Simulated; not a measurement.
Here is an unrelaxed guess for PSBr2.

```
P S Br
1.0
     4.71304    0.00000    0.00000
     0.00000    4.71304    0.00000
     0.00000    0.00000    5.07327
P S Br
1 1 2
Cartesian
  0.0000 0.0000 2.5366
  2.3565 2.3565 2.5366
  2.3565 2.3565 0.0000
  0.0000 0.0000 0.0000
```

Level of theory: DFT PBE+D3(BJ), scalar-relativistic, plane waves, PAW. Cutoff 420 eV; k points 4×4×4 on the computed 4-atom cell (Γ-centred); Gaussian smearing, width 0.10 eV; no spin polarisation.

Energies over the elements count from the elements' standard structures at the same level, with no fitted energy shifts. The references include black phosphorus and crystalline Br.

Problem. What does a single point on this coarse mesh give?

Solution. The pressure is -4.7 GPa (the mean over three directions, positive in compression), the largest force is 0.00 eV/Å (symmetry fixes the atoms), and the energy is +0.62 eV/atom against the elements. The shortest distance is 2.54 Å.

Problem. Is it a good guess?

Solution. A fair one: relaxing gains under 0.1 eV/atom (the start's value is from the coarse mesh, so the gain is rough) in 11 ionic steps and ends at +0.56 eV/atom on the finer mesh. The symmetry stays P4/mmm (No. 123). The volume per atom shrinks by 13.6 %, from 28.2 to 24.3 Å³. The shortest distance goes from 2.54 Å (P–Br and S–Br) to 2.42 Å (P–Br and S–Br). Conventional cell: a = 4.481 Å, c = 4.847 Å. Around P lie 2 Br at 2.42 Å; S has 2 Br at 2.42 Å; Br on its first site has 2 S at 2.42 Å; 1 more site not described.

The last run used a 10×10×10 mesh for its 4-atom cell and Gaussian smearing of 0.10 eV. An odd number of electrons in the primitive cell allows no gap without spin; a larger cell or a magnetic state could open one. The cell is a metal run without spin; a magnetic state may lie lower. The relaxation can't lower the symmetry of the start, and the grade says only how near the guess is to its own end. Symmetry constrained the relaxation, so the result can be a saddle point. Another cell of PSBr2 relaxed alike, in P4/nmm, lies 0.42 eV/atom lower, so this cell isn't the stable form at this level.

Wall time of the runs, where recorded: PBE+D3(BJ) single point (4 atoms), 2.8 s; PBE+D3(BJ) cell relaxation (3 runs, 4 to 8 atoms), 13 s to 2.8 min each. They ran on one thread of Intel Xeon at 2.7 GHz. Launch command: `dft run input.yaml --threads 1 --pin off --max-ram 2560MiB --backend cpu --events-out ev --progress --plain --runs-dir out`. Each time covers all that its run computed. The hosts were shared with other jobs. The program was a development build.
